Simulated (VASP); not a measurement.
# GaAs: relaxed cell and band gap, by functional

GaAs, F-43m (no. 216), 2 atoms in the cell.

| Functional | Volume (Å³/atom) | Change from the starting volume (fraction) | Gap, path and mesh (eV) | Time (s) |
|---|---|---|---|---|
| B88 + LYP (libxc) | 25.25 | 0.118 | 0.00 | 49 |
| OPTX + LYP (libxc) | 24.06 | 0.065 | 0.31 | 57 |
| Wu-Cohen (libxc) | 22.70 | 0.005 | 0.37 | 38 |
| APBE (libxc) | 24.13 | 0.068 | 0.05 | 55 |
| RGE2 (libxc) | 23.06 | 0.021 | 0.41 | 40 |
| B86 with PBE correlation (libxc) | 24.18 | 0.071 | 0.05 | 58 |
| PW91 (libxc) | 23.66 | 0.047 | 0.12 | 53 |
| LDA, PW92 (libxc) | 22.02 | -0.025 | 0.48 | 35 |

Limits: row 1: A zero gap at this level doesn't show that the crystal is a metal.

## Input of the first row

INCAR.step1:
```
SYSTEM = GaAs
ALGO = Normal
EDIFF = 1E-7
EDIFFG = -0.005
ENCUT = 600
GGA = LIBXC
GGA_COMPAT = .FALSE.
IBRION = 2
ISIF = 3
ISMEAR = 0
LASPH = .TRUE.
LCHARG = .FALSE.
LIBXC1 = GGA_X_B88
LIBXC2 = GGA_C_LYP
LREAL = .FALSE.
LWAVE = .FALSE.
NELM = 150
NSW = 60
PREC = Accurate
SIGMA = 0.02
```

INCAR.step2, as INCAR.step1 but for:
```
- NSW = 60
+ NSW = 40
```

INCAR.step3, as INCAR.step2 but for:
```
- EDIFFG = -0.005
- IBRION = 2
- ISIF = 3
- NSW = 40
+ ISIF = 2
+ NBANDS = 16
```

KPOINTS:
```
k-points
0
Gamma
  6 6 6
```

KPOINTS_OPT:
```
path GXWKGLUWLK,UX
8
line-mode
reciprocal
 0.0000000000  0.0000000000  0.0000000000  G
 0.5000000000  0.0000000000  0.5000000000  X

 0.5000000000  0.0000000000  0.5000000000  X
 0.5000000000  0.2500000000  0.7500000000  W

 0.5000000000  0.2500000000  0.7500000000  W
 0.3750000000  0.3750000000  0.7500000000  K

 0.3750000000  0.3750000000  0.7500000000  K
 0.0000000000  0.0000000000  0.0000000000  G

 0.0000000000  0.0000000000  0.0000000000  G
 0.5000000000  0.5000000000  0.5000000000  L

 0.5000000000  0.5000000000  0.5000000000  L
 0.6250000000  0.2500000000  0.6250000000  U

 0.6250000000  0.2500000000  0.6250000000  U
 0.5000000000  0.2500000000  0.7500000000  W

 0.5000000000  0.2500000000  0.7500000000  W
 0.5000000000  0.5000000000  0.5000000000  L

 0.5000000000  0.5000000000  0.5000000000  L
 0.3750000000  0.3750000000  0.7500000000  K

 0.6250000000  0.2500000000  0.6250000000  U
 0.5000000000  0.0000000000  0.5000000000  X
```

POSCAR.step1:
```
GaAs
1.0
    0.0000000000      2.8268500000      2.8268500000
    2.8268500000      0.0000000000      2.8268500000
    2.8268500000      2.8268500000      0.0000000000
As Ga
1 1
Direct
    0.7500000000      0.7500000000      0.7500000000
    0.0000000000      0.0000000000      0.0000000000
```

Commands (each step's output is kept before the next begins):
```
cat potpaw_PBE.64/As/POTCAR potpaw_PBE.64/Ga_d/POTCAR > POTCAR
cp INCAR.step1 INCAR
cp POSCAR.step1 POSCAR
mpirun -np 1 vasp_std > vasp.out
cp CONTCAR POSCAR
rm WAVECAR CHG
cp INCAR.step2 INCAR
mpirun -np 1 vasp_std > vasp.out
cp CONTCAR POSCAR
rm WAVECAR CHG
cp INCAR.step3 INCAR
mpirun -np 1 vasp_std > vasp.out
```

Changes of the last row against the first:
```
(all steps)
- LIBXC1 = GGA_X_B88
- LIBXC2 = GGA_C_LYP
+ LIBXC1 = LDA_X
+ LIBXC2 = LDA_C_PW
- cat potpaw_PBE.64/As/POTCAR potpaw_PBE.64/Ga_d/POTCAR > POTCAR
+ cat potpaw_LDA.64/As/POTCAR potpaw_LDA.64/Ga_d/POTCAR > POTCAR
```

VASP 6.6.1 took 49 s on 1 core (Intel Xeon 6975P-C (Granite Rapids)), a shared host.
